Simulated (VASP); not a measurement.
Wanted: the native input for a VASP 6.6.1 run.

```yaml
Task: single point
Functional: PBE
Potentials_or_basis: VASP PAW PBE potentials, release 64 (C, H)
Cutoff: 520 eV
k_mesh: 1 × 1 × 1
Occupations: gaussian, width 0.01 eV
Spin: no spin polarisation
Dipole_correction: no
Further_INCAR_settings: ALGO = Fast; EDIFF = 1e-07; NBANDS = 27
```

The structure of C6H6 lies in POSCAR:

```
HC
1.0
   14.0000000000      0.0000000000      0.0000000000
    0.0000000000     13.0000000000      0.0000000000
    0.0000000000      0.0000000000     12.0000000000
C H
6 6
Direct
    0.4004582062      0.4926884834      0.5000000000
    0.4443490930      0.5891811781      0.5000000000
    0.5438912300      0.5964921426      0.5000000000
    0.5995417938      0.5073115166      0.5000000000
    0.5556509070      0.4108188219      0.5000000000
    0.4561087700      0.4035078574      0.5000000000
    0.3227398346      0.4869788679      0.5000000000
    0.4008989587      0.6588104189      0.5000000000
    0.5781599679      0.6718299185      0.5000000000
    0.6772601654      0.5130211321      0.5000000000
    0.5991010413      0.3411895811      0.5000000000
    0.4218400321      0.3281700815      0.5000000000
```

These files were run (other wordings do the same):

INCAR

```
SYSTEM = HC
  ALGO = Fast
  EDIFF = 1E-7
  ENCUT = 520
  GGA = PE
  ISIF = 2
  ISMEAR = 0
  LASPH = .TRUE.
  LCHARG = .FALSE.
  LREAL = .FALSE.
  LWAVE = .FALSE.
  NBANDS = 27
  NELM = 100
  PREC = Accurate
  SIGMA = 0.01
```

KPOINTS

```
k-points
0
G
  1 1 1
  0 0 0
```

Potentials or basis: VASP PAW PBE potentials, release 64 (C, H).

Command:

```console
$ cat potpaw_PBE.64/C/POTCAR potpaw_PBE.64/H/POTCAR > POTCAR
$ mpirun -np 1 vasp_gam > vasp.out
```

Results of the run:

```json
{"Largest force": "0.033 eV/Å", "Gap between the frontier levels": "5.10 eV"}
```

Run time: 2.9 min on 1 thread of Intel(R) Xeon(R) 6975P-C (Granite Rapids), with other jobs on the host, peak memory 1.6 GiB.
